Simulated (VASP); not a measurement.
# Input and output of a VASP PBE single-point calculation on AlGaN$_{2}$ (distorted ordered alloy on zincblende lattice)

INCAR

```
NELM = 120
ENCUT = 520
LCHARG = .FALSE.
SIGMA = 0.02
NSW = 0
LASPH = .TRUE.
NBANDS = 21
ISIF = 2
ISMEAR = -1
IBRION = -1
EDIFF = 1E-7
LWAVE = .FALSE.
PREC = Accurate
LREAL = .FALSE.
GGA = PE
```

KPOINTS

```
KPOINTS created by Atomic Simulation Environment
0
Gamma
8 8 8
0 0 0
```

POSCAR

```
Al Ga N
 1.0000000000000000
     1.5511999999999999    0.8236000000000000    5.2742000000000004
    -1.5791999999999999    0.8883000000000000    5.2713000000000001
     0.0420000000000000   -1.8087000000000000    5.2899000000000003
 Al  Ga  N
   1   1   2
Cartesian
  1.1891717600000000  0.7978255599999999  5.1806529800000005
  0.1506789200000000 -0.0627448100000001  8.0071086500000010
 -0.0603125600000001 -0.1064320000000000  5.8394419600000003
  0.0886396000000000 -0.1069543899999999 13.9126558300000021
```

VASP ran with the recommended PBE PAW datasets (26 valence electrons in the cell).

Command

```
mpirun -np 1 vasp_std
```

From OUTCAR

```
k-points           NKPTS =    260   k-points in BZ     NKDIM =    260   number of bands    NBANDS=     21

   NELECT =      26.0000    total number of electrons

   dimension x,y,z NGX =    42 NGY =   42 NGZ =   42
   dimension x,y,z NGXF=    84 NGYF=   84 NGZF=   84

  energy-cutoff  :      520.00
  volume of cell :       44.01
      direct lattice vectors                 reciprocal lattice vectors
     1.551200000  0.823600000  5.274200000     0.323415890  0.194851042  0.064054824
    -1.579200000  0.888300000  5.271300000    -0.315758114  0.181421338  0.064537820
     0.042000000 -1.808700000  5.289900000    -0.007808152 -0.375056177  0.060863879

 k-points in reciprocal lattice and weights: KPOINTS created by Atomic Simulation Env
   0.00000000  0.00000000  0.00000000       0.002
   0.12500000  0.00000000  0.00000000       0.004
   0.25000000  0.00000000  0.00000000       0.004
   0.37500000  0.00000000 -0.00000000       0.004
   0.50000000  0.00000000  0.00000000       0.002
  -0.00000000  0.12500000  0.00000000       0.004
   0.12500000  0.12500000 -0.00000000       0.004
   0.25000000  0.12500000 -0.00000000       0.004
   ...

 E-fermi :   6.4846

 k-point     1 :       0.0000    0.0000    0.0000
  band No.  band energies     occupation
      1     -10.4710      2.00000
      2      -8.5290      2.00000
      3      -8.0347      2.00000
      4      -7.9787      2.00000
      5      -7.6973      2.00000
      6      -7.6908      2.00000
      7      -6.9363      2.00000
      8      -0.8930      2.00000
      9       4.5479      2.00000
     10       4.9049      2.00000
     11       5.1939      2.00000
     12       5.4856      2.00000
     13       6.1050      2.00000
     14       7.8914      0.00000
     15      11.8239      0.00000
     16      13.8958      0.00000
     17      15.8822      0.00000
     18      16.3396      0.00000
     19      16.9893      0.00000
     20      17.5160      0.00000
     21      18.7364      0.00000

 k-point     2 :       0.1250    0.0000    0.0000
  band No.  band energies     occupation
      1     -10.3196      2.00000
      2      -8.4340      2.00000
      3      -7.9985      2.00000
      4      -7.9517      2.00000
      5      -7.7178      2.00000
      6      -7.6921      2.00000
      7      -6.8397      2.00000
      8      -0.6242      2.00000
      9       3.8716      2.00000
     10       4.2561      2.00000
     11       4.4759      2.00000
     12       5.2569      2.00000
     13       5.8654      2.00000
     14       8.8887      0.00000
     15      12.5143      0.00000
     16      13.3143      0.00000
     17      15.2018      0.00000
     18      16.6447      0.00000
     19      16.9026      0.00000
     20      17.7394      0.00000
     21      18.4505      0.00000

 k-point     3 :       0.2500    0.0000    0.0000
  band No.  band energies     occupation
      1      -9.9839      2.00000
      2      -8.1843      2.00000
      3      -7.9222      2.00000
      4      -7.8466      2.00000
      5      -7.7018      2.00000
      6      -7.6780      2.00000
      7      -6.5820      2.00000
      8       0.0737      2.00000
      9       1.9902      2.00000
     10       2.8590      2.00000
     11       3.8228      2.00000
     12       4.8759      2.00000
     13       5.4210      2.00000
     14      10.1727      0.00000
     15      12.0004      0.00000
     16      13.6392      0.00000
     17      14.3657      0.00000
     18      16.3619      0.00000
     19      17.5367      0.00000
     20      17.7886      0.00000
     21      18.4879      0.00000

 k-point     4 :       0.3750    0.0000   -0.0000
  band No.  band energies     occupation
      1      -9.7301      2.00000
      2      -7.9785      2.00000
      3      -7.8735      2.00000
      4      -7.8426      2.00000
      5      -7.6463      2.00000
      6      -7.1945      2.00000
      7      -6.3122      2.00000
      8      -0.2016      2.00000
      9       1.4367      2.00000
     10       1.7543      2.00000
     11       3.3163      2.00000
     12       4.1487      2.00000
     13       5.0463      2.00000
     14      10.5747      0.00000
     15      11.5038      0.00000
     16      12.8210      0.00000
     17      14.8015      0.00000
     18      15.4930      0.00000
     19      17.6306      0.00000
     20      17.9471      0.00000
     21      18.6744      0.00000

 k-point     5 :       0.5000    0.0000    0.0000
  band No.  band energies     occupation
      1      -9.6560      2.00000
      2      -7.9311      2.00000
      3      -7.8648      2.00000
      4      -7.8377      2.00000
      5      -7.6214      2.00000
      6      -6.6768      2.00000
      7      -6.3155      2.00000
      8      -0.9002      2.00000
      9       1.0084      2.00000
     10       2.5460      2.00000
     11       3.1441      2.00000
     12       3.3353      2.00000
     13       4.9050      2.00000
     14      10.4967      0.00000
     15      11.2779      0.00000
     16      12.6347      0.00000
     17      14.6847      0.00000
     18      15.3892      0.00000
     19      17.5937      0.00000
     20      17.9957      0.00000
     21      18.6466      0.00000

 k-point     6 :      -0.0000    0.1250    0.0000
  band No.  band energies     occupation
      1     -10.3260      2.00000
      2      -8.4485      2.00000
      3      -8.0086      2.00000
      4      -7.9468      2.00000
      5      -7.7104      2.00000
      6      -7.6954      2.00000
      7      -6.8482      2.00000
      8      -0.6409      2.00000
      9       3.3967      2.00000
     10       4.7159      2.00000
     11       4.8655      2.00000
     12       5.2329      2.00000
     13       5.3896      2.00000
     14       8.9310      0.00000
     15      12.6837      0.00000
     16      13.4325      0.00000
     17      15.4289      0.00000
     18      16.6871      0.00000
     19      16.8067      0.00000
     20      17.4458      0.00000
     21      18.9327      0.00000

 k-point     7 :       0.1250    0.1250   -0.0000
  band No.  band energies     occupation
      1     -10.3100      2.00000
      2      -8.4279      2.00000
      3      -8.0031      2.00000
      4      -7.9489      2.00000
      5      -7.7209      2.00000
      6      -7.6901      2.00000
      7      -6.8744      2.00000
      8      -0.5506      2.00000
      9       3.6386      2.00000
     10       4.3041      2.00000
     11       4.6320      2.00000
     12       5.1944      2.00000
     13       5.8823      2.00000
     14       8.8818      0.00000
     15      12.2897      0.00000
     16      13.5726      0.00000
     17      15.5336      0.00000
     18      16.3274      0.00000
     19      16.9231      0.00000
     20      17.5727      0.00000
     21      18.6823      0.00000

 k-point     8 :       0.2500    0.1250   -0.0000
  band No.  band energies     occupation
      1     -10.0563      2.00000
      2      -8.2352      2.00000
      3      -7.9611      2.00000
      4      -7.8490      2.00000
      5      -7.7411      2.00000
      6      -7.6794      2.00000
      7      -6.7161      2.00000
      8      -0.0006      2.00000
      9       2.5575      2.00000
     10       3.1321      2.00000
     11       3.8251      2.00000
     12       4.9355      2.00000
     13       5.7534      2.00000
     14       9.9254      0.00000
     15      12.1895      0.00000
     16      13.5996      0.00000
     17      14.4166      0.00000
     18      16.5079      0.00000
     19      17.1547      0.00000
     20      17.5496      0.00000
     21      18.2981      0.00000

 k-point     9 :       0.3750    0.1250   -0.0000
  band No.  band energies     occupation
      1      -9.7770      2.00000
      2      -8.0134      2.00000
      3      -7.9041      2.00000
      4      -7.8178      2.00000
      5      -7.6876      2.00000
      6      -7.3706      2.00000
      7      -6.4317      2.00000
      8       0.3062      2.00000
      9       1.4492      2.00000
     10       2.1065      2.00000
     11       2.9503      2.00000
     12       4.3737      2.00000
     13       5.1806      2.00000
     14      11.0102      0.00000
     15      11.7634      0.00000
     16      13.0827      0.00000
     17      14.5872      0.00000
     18      15.7998      0.00000
     19      16.5804      0.00000
     20      17.7974      0.00000
     21      18.2300      0.00000

 ...

  Total        4.4167577      6.1862619     -0.3789414      3.3235917     -0.9796491     -2.0079222
  in kB      160.7949468    225.2149022    -13.7956106    120.9975238    -35.6647656    -73.0997168
  external PRESSURE =     124.0714128 kB  Pullay stress =       0.0000000 kB

 POSITION                                       TOTAL-FORCE (eV/Angst)
 -----------------------------------------------------------------------------------
      1.18917      0.79783      5.18065         4.697723      1.598026      0.551034
      0.15068     -0.06274      8.00711        -0.919473     -0.371110     -2.646975
     -0.06031     -0.10643      5.83944        -3.728263     -1.538701      1.994483
      0.08864     -0.10695     13.91266        -0.049988      0.311785      0.101458
 -----------------------------------------------------------------------------------
    total drift:                               -0.000106      0.000032     -0.000683

  FREE ENERGIE OF THE ION-ELECTRON SYSTEM (eV)
  ---------------------------------------------------
  free  energy   TOTEN  =       -25.8104500115 eV

  energy  without entropy=      -25.8104500115  energy(sigma->0) =      -25.81045001
```

```json
{
  "gap between bands v and c on the k mesh": "1.79 eV",
  "least direct gap on the k mesh": "1.79 eV",
  "pressure": "12.4 GPa",
  "largest force": "4.99 eV/Å"
}
```

Band v is the last that the valence electrons fill when counted band by band, and c is the next.

The run took about 12 min on one core of a shared host (Intel Xeon Platinum 8488C) and held 0.41 GiB at most.
